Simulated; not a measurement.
Theory: DFT PBE, scalar-relativistic, plane waves, PAW. Settings: cutoff 420 eV, Γ-centred meshes spaced at most about 0.3 Å⁻¹, and about 0.25 Å⁻¹ or finer for metals (2π included), Gaussian smearing. No spin polarisation.

Each guess is relaxed in cell and atoms at zero pressure, on a coarse mesh first where it starts far from rest and then on a converged one. The steps can't lower the symmetry of the start, but it can rise. Energies are static (0 K, no zero-point motion).

Two unrelaxed guesses for Be2CdS3:

A.

```xyz
6
Lattice="5.0287 0.0000 0.0000 -2.5144 4.3550 0.0000 0.0000 0.0000 5.0153" Properties=species:S:1:pos:R:3 pbc="T T T"
Be    2.5144    1.4517    0.0000
Be    2.5144    1.4517    2.5076
Cd    0.0000    0.0000    0.0000
S    -1.4010    3.7122    2.5076
S     0.0000    1.2856    2.5076
S     1.4011    3.7122    2.5076
```

B.

```xyz
6
Lattice="2.4762 -5.3237 0.0000 2.4762 5.3237 0.0000 0.0000 0.0000 3.8863" Properties=species:S:1:pos:R:3 pbc="T T T"
Be    2.4762    1.6983    1.9431
Be    2.4762   -1.6983    1.9431
Cd    0.0000    0.0000    0.0000
S     2.4762    0.0000    0.0000
S     2.4762    3.8001    1.9431
S     2.4762   -3.8001    1.9431
```

Question: Where do they end, and which end is lower?

Answer: B ends lower, by 1.12 eV/atom. A: P-6m2 at 18.3 Å³/atom → P-6m2 at 18.9 Å³/atom; B: Cmmm at 17.1 Å³/atom → Cmmm at 17.5 Å³/atom. Counting S atoms around Be and Cd (those within 1.25 times the shortest such distance or 1.15 times the sum of covalent radii; a plus sign parts nearer from farther groups; the shortest distance is added where it is long for a bond; a slash parts the counts of unlike sites), the end of A has Be 6 from 2.8 Å/12 from 3.5 Å, Cd 6 and the end of B has Be 1+2, Cd 6. End of A. Conventional cell: a = 5.595 Å, c = 4.175 Å. Be on its first site is surrounded by 2 Be at 2.09 Å and 3 Cd at 3.23 Å; Cd has 6 S at 2.74 Å and 3 Be at 3.23 Å; around S lie 2 S at 2.51 Å, 2 Cd at 2.74 Å, 2 Be at 2.80 Å and 2 S at 3.09 Å; 1 more site not described. End of B. Conventional cell: a = 5.447 Å, b = 10.318 Å, c = 3.737 Å. Be has 1 S at 1.99 Å and 2 S at 2.36 Å; around Cd lie 4 S at 2.55 Å and 2 S at 2.72 Å; around S on a site of symmetry mmm lie 4 Be at 2.36 Å and 2 Cd at 2.72 Å; 1 more site not described.

Cells without such a test can be saddle points. Shaken at random and relaxed again, the end of B falls into a cell with space group P1 (No. 1), 0.38 eV/atom lower, so it is a saddle point or a shallow minimum. Neither end is the lowest form computed: that has Be and Cd ordered on wurtzite sites, space group Cmc2_1 (No. 36) and lies 0.51 eV/atom below the better end. Some types were kept out of the candidates beforehand, so the set may lack a known form.
